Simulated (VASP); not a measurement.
# MnO (I4/mmm) in VASP: electric field gradients with PBE

Aim: the electric field gradients of MnO with PBE.

Program: VASP 6.6.1. These are calculated values, not measurements. Logs are shortened: lines on timing, memory, paths and dates and some standing lists are left out, and cuts for length are marked.

## 1. The cell of the first run

The structure is tetragonal, space group I4/mmm (No. 139). Conventional cell: a = 3.078 Å, b = 3.078 Å, c = 4.617 Å, α = 90.00°, β = 90.00°, γ = 90.00°. Mn (site symmetry 4/mmm) is surrounded by 6 O at 2.18 to 2.31 Å. Around O (site symmetry 4/mmm) lie 6 Mn at 2.18 to 2.31 Å.

The cell was relaxed by an earlier calculation.

## 2. Electric field gradients, PBE, collinear spin, typed start (z stretched by +4 % at fixed volume, PAW files)

File INCAR:

```
ALGO = Fast ; EDIFF = 1E-8
ENCUT = 520 ; GGA = PE
ISIF = 2 ; ISMEAR = -1
ISPIN = 2 ; LASPH = T
LCHARG = F ; LEFG = T
LMAXMIX = 4 ; LORBIT = 11
LREAL = F ; LWAVE = F
MAGMOM = 4 0 ; NBANDS = 20
NELM = 150 ; PREC = Accurate
SIGMA = 0.05
```

File KPOINTS:

```
k-points
0
Gamma
  13 13 13
```

File POSCAR:

```
MnO
1.0
    0.0000000000      2.1766014517      2.3084949212
    2.1766014517      0.0000000000      2.3084949212
    2.1766014517      2.1766014517      0.0000000000
Mn O
1 1
Direct
    0.0000000000      0.0000000000      0.0000000000
    0.5000000000      0.5000000000      0.5000000000
```

Potentials or basis: VASP PAW PBE potentials, release 64 (Mn_pv, O).

Command:

```bash
$ cat potpaw_PBE.64/Mn_pv/POTCAR potpaw_PBE.64/O/POTCAR > POTCAR
$ mpirun -np 1 vasp_std > vasp.out
```

OUTCAR:

```text
EDIFF = 1E-8
   ENCUT = 520
   GGA = PE
   ISIF = 2
   ISMEAR = -1
   ISPIN = 2
   LASPH = T
   LORBIT = 11
   LREAL = F
   NELM = 150
   PREC = Accurate

 ion  position               nearest neighbor table
   1  0.000  0.000  0.000-   2 2.18   2 2.18   2 2.18   2 2.18   2 2.31   2 2.31
   2  0.500  0.500  0.500-   1 2.18   1 2.18   1 2.18   1 2.18   1 2.31   1 2.31

  LATTYP: Found a body centered tetragonal cell.
 ALAT       =     3.0781792929
 C/A-ratio  =     1.4999093305

  Lattice vectors:

 A1 = (  -2.1766014517,   0.0000000000,   2.3084949212)
 A2 = (   2.1766014517,   0.0000000000,   2.3084949212)
 A3 = (   0.0000000000,   2.1766014517,  -2.3084949212)

Analysis of symmetry for initial positions (statically):
=====================================================================
 Subroutine PRICEL returns:
 Original cell was already a primitive cell.

 Routine SETGRP: Setting up the symmetry group for a
 body centered tetragonal supercell.

 Subroutine GETGRP returns: Found 16 space group operations
 (whereof 16 operations were pure point group operations)
 out of a pool of 16 trial point group operations.

The static configuration has the point symmetry D_4h.

Analysis of symmetry for dynamics (positions and initial velocities):
=====================================================================
 Subroutine PRICEL returns:
 Original cell was already a primitive cell.

 Routine SETGRP: Setting up the symmetry group for a
 body centered tetragonal supercell.

 Subroutine GETGRP returns: Found 16 space group operations
 (whereof 16 operations were pure point group operations)
 out of a pool of 16 trial point group operations.

The dynamic configuration has the point symmetry D_4h.

Analysis of structural, dynamic, and magnetic symmetry:
=====================================================================
 Subroutine PRICEL returns:
 Original cell was already a primitive cell.

 Routine SETGRP: Setting up the symmetry group for a
 body centered tetragonal supercell.

 Subroutine GETGRP returns: Found 16 space group operations
[... 167 lines left out ...]
      5       3.7674      1.00000
      6       3.7674      1.00000
[... 541 lines left out ...]
     19      30.3907      0.00000
     20      30.7987      0.00000

 [... further k-points ...]

 spin component 2

 k-point     1 :       0.0000    0.0000    0.0000
  band No.  band energies     occupation
      1     -38.1644      1.00000
      2     -38.1644      1.00000
      3     -38.1040      1.00000
      4     -12.3057      1.00000
      5       4.1175      1.00000
      6       4.1175      1.00000
[... 541 lines left out ...]
     19      31.5540      0.00000
     20      31.6295      0.00000

 [... further k-points ...]

------------------------ aborting loop because EDIFF is reached ----------------------------------------

  FORCE on cell =-STRESS in cart. coord.  units (eV):
  Direction    XX          YY          ZZ          XY          YZ          ZX
  --------------------------------------------------------------------------------------
  -------------------------------------------------------------------------------------
  Total        0.0853499      0.0853499      0.1152329      0.0000000     -0.0000000     -0.0000000
  in kB        6.2516785      6.2516785      8.4405429      0.0000000     -0.0000000     -0.0000000
  external PRESSURE =       6.9813000 kB  Pullay stress =       0.0000000 kB

 VOLUME and BASIS-vectors are now :
 -----------------------------------------------------------------------------
  energy-cutoff  :      520.00
  volume of cell :       21.87
      direct lattice vectors                 reciprocal lattice vectors
     0.000000000  2.176601452  2.308494921    -0.229715918  0.229715918  0.216591336
     2.176601452  0.000000000  2.308494921     0.229715918 -0.229715918  0.216591336
     2.176601452  2.176601452  0.000000000     0.229715918  0.229715918 -0.216591336

 POSITION                                       TOTAL-FORCE (eV/Angst)
 -----------------------------------------------------------------------------------
      0.00000      0.00000      0.00000         0.000000     -0.000000     -0.000000
      2.17660      2.17660      2.30849        -0.000000      0.000000      0.000000
 -----------------------------------------------------------------------------------
    total drift:                                0.000000     -0.000000     -0.000000

  FREE ENERGIE OF THE ION-ELECTRON SYSTEM (eV)
  ---------------------------------------------------
  free  energy   TOTEN  =       -16.4081874482 eV

  energy  without entropy=      -16.4022790519  energy(sigma->0) =      -16.40523325

 Electric field gradients (V/A^2)
---------------------------------------------------------------------
 ion       V_xx      V_yy      V_zz      V_xy      V_xz      V_yz
---------------------------------------------------------------------
   1      -8.452    -8.452    16.904     0.007     0.001     0.001
   2       5.169     5.169   -10.339    -0.001     0.000     0.000
---------------------------------------------------------------------

 Electric field gradients after diagonalization (V/A^2)
 (convention: |V_zz| > |V_xx| > |V_yy|)
----------------------------------------------------------------------
 ion       V_xx      V_yy      V_zz     asymmetry (V_yy - V_xx)/ V_zz
----------------------------------------------------------------------
   1      -8.459    -8.445    16.904       0.001
   2       5.170     5.169   -10.339       0.000
----------------------------------------------------------------------

           NMR quadrupolar parameters

 Cq : quadrupolar parameter    Cq=e*Q*V_zz/h
 eta: asymmetry parameters     (V_yy - V_xx)/ V_zz
 Q  : nuclear electric quadrupole moment in mb (millibarn)
----------------------------------------------------------------------
 ion       Cq(MHz)       eta       Q (mb)
----------------------------------------------------------------------
   1       0.041       0.001       1.000
   2      -0.025       0.000       1.000
----------------------------------------------------------------------

 total charge

# of ion       s       p       d       tot
------------------------------------------
    1        0.206   6.179   4.981  11.366
    2        1.561   3.418   0.000   4.979
--------------------------------------------------
tot          1.767   9.597   4.981  16.345

 magnetization (x)

# of ion       s       p       d       tot
------------------------------------------
    1        0.035   0.025   4.239   4.299
    2        0.030   0.170   0.000   0.200
--------------------------------------------------
tot          0.065   0.195   4.239   4.499
```

OSZICAR:

```text
N       E                     dE             d eps       ncg     rms          rms(c)
DAV:   1     0.168287774654E+03    0.16829E+03   -0.10363E+04 15776   0.111E+03
DAV:   2    -0.103333031296E+02   -0.17862E+03   -0.16622E+03 16112   0.325E+02
DAV:   3    -0.186707468904E+02   -0.83374E+01   -0.82486E+01 17688   0.761E+01
DAV:   4    -0.187321204665E+02   -0.61374E-01   -0.61359E-01 17968   0.671E+00
DAV:   5    -0.187326549138E+02   -0.53445E-03   -0.53444E-03 17564   0.627E-01    0.140E+01
RMM:   6    -0.167686083072E+02    0.19640E+01   -0.45430E+00 19169   0.152E+01    0.139E+01
RMM:   7    -0.164294029795E+02    0.33921E+00   -0.37521E-01 18651   0.476E+00    0.792E+00
RMM:   8    -0.164190100632E+02    0.10393E-01   -0.17541E-02 19318   0.134E+00    0.456E+00
RMM:   9    -0.164055363383E+02    0.13474E-01   -0.22379E-02 18458   0.161E+00    0.705E-01
RMM:  10    -0.164075153314E+02   -0.19790E-02   -0.48401E-03 19168   0.544E-01    0.271E-01
RMM:  11    -0.164081387226E+02   -0.62339E-03   -0.49926E-04 20602   0.229E-01    0.559E-02
RMM:  12    -0.164081632341E+02   -0.24511E-04   -0.59294E-05 20964   0.800E-02    0.315E-02
RMM:  13    -0.164081845784E+02   -0.21344E-04   -0.41064E-05 19180   0.576E-02    0.169E-02
RMM:  14    -0.164081877912E+02   -0.32129E-05   -0.55334E-06 19411   0.235E-02    0.653E-03
RMM:  15    -0.164081874241E+02    0.36709E-06   -0.12240E-06 19724   0.102E-02    0.272E-03
RMM:  16    -0.164081873337E+02    0.90377E-07   -0.29229E-07 20857   0.491E-03    0.132E-03
RMM:  17    -0.164081874396E+02   -0.10582E-06   -0.65267E-08 18499   0.222E-03    0.328E-04
RMM:  18    -0.164081874482E+02   -0.86043E-08   -0.10139E-08 14102   0.866E-04
   1 F= -.16408187E+02 E0= -.16405233E+02  d E =-.590840E-02  mag=     4.7329
```

stdout:

```text
POSCAR found type information on POSCAR MnO
 POSCAR found :  2 types and       2 ions
 scaLAPACK will be used
 LDA part: xc-table for (Slater+PW92), standard interpolation
 POSCAR, INCAR and KPOINTS ok, starting setup
 FFT: planning ... GRIDC
 FFT: planning ... GRID_SOFT
 FFT: planning ... GRID
 WAVECAR not read
 entering main loop
WARNING in EDDRMM: call to ZHEGV failed, returncode =   6  3     20
WARNING in EDDRMM: call to ZHEGV failed, returncode =   8  4     20
ion   1

ion   2
```

Run time: 93 s. Hardware: 1 thread of Intel Xeon Platinum 8488C (Sapphire Rapids), shared host; peak memory 0.24 GiB.

Results:

```
Free energy                                           : -16.4082 eV
Pressure                                              : 0.7 GPa
Band gap on the k mesh                                : none (metal or under the smearing width)
Net moment                                            : 4.73 μB per cell
Site moments                                          : Mn +4.30; O +0.20 μB
Valence electrons inside the program's atomic spheres : Mn 11.37; O 4.98
```

Stress tensor (GPa, compression positive):
```
0.63 0.00 0.00
0.00 0.63 0.00
0.00 0.00 0.84
```

Electric field gradients, principal values (V/Å²):
| atom | Vxx | Vyy | Vzz |
| --- | --- | --- | --- |
| 1 Mn | -8.445 | -8.459 | 16.904 |
| 2 O | 5.169 | 5.170 | -10.339 |

Caveat: a cell with one magnetic atom can't hold antiferromagnetic order, which such compounds often take; semilocal functionals often make such compounds metallic where correlation or magnetic order opens a gap, which also shifts bond lengths.
